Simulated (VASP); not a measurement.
Here is a VASP 6.6.1 calculation.

The input INCAR:

```
PREC = Accurate
ENCUT = 600
EDIFF = 1E-7
ISMEAR = 1
SIGMA = 0.1
LREAL = F
LASPH = T
NELM = 120
ALGO = Normal
ISIF = 3
LWAVE = F
LCHARG = F
METAGGA = R2SCAN
LMIXTAU = T
LUSE_VDW = T
IVDW_NL = 2
BPARAM = 11.95
CPARAM = 0.0093
IBRION = 2
NSW = 40
EDIFFG = -0.005
```

KPOINTS

```
Automatic mesh
0
Gamma
  18 18 18
```

File POSCAR:

```
VN
1.0
    0.0000000000      2.0400000000      2.0400000000
    2.0400000000      0.0000000000      2.0400000000
    2.0400000000      2.0400000000      0.0000000000
V N
1 1
Direct
    0.0000000000      0.0000000000      0.0000000000
    0.5000000000      0.5000000000      0.5000000000
```

Potentials or basis: VASP PAW PBE potentials, release 64 (V_sv, N).

Run with:

```bash
$ cat potpaw_PBE.64/V_sv/POTCAR potpaw_PBE.64/N/POTCAR > POTCAR
$ mpirun -np 1 vasp_std > vasp.out
```

What does it give for the space group after relaxing (to 0.05 Å)?

Fm-3m (No. 225).

Predict the relaxed volume.

8.60 Å³/atom.

What does it give for the relaxed cell?

a = 2.898 Å, b = 2.898 Å, c = 2.898 Å, α = 60.00°, β = 60.00°, γ = 60.00°.

Final structure:
```cif
data_structure
_symmetry_space_group_name_H-M 'P 1'
_symmetry_Int_Tables_number 1
_cell_length_a 2.8979
_cell_length_b 2.8979
_cell_length_c 2.8979
_cell_angle_alpha 60.000
_cell_angle_beta 60.000
_cell_angle_gamma 60.000
_cell_volume 17.21
loop_
_atom_site_label
_atom_site_type_symbol
_atom_site_fract_x
_atom_site_fract_y
_atom_site_fract_z
_atom_site_occupancy
V1 V 0.00000 0.00000 0.00000 1
N1 N 0.50000 0.50000 0.50000 1
```

Caveat: the PAW data sets were made with another functional, which shifts forces and pressure a little; the run has no spin polarisation.

The VASP run behind this (2 atoms in its input) took 3.6 min on one MPI rank of Intel Xeon 6975P-C (Granite Rapids). The host was shared, so the time is rough.
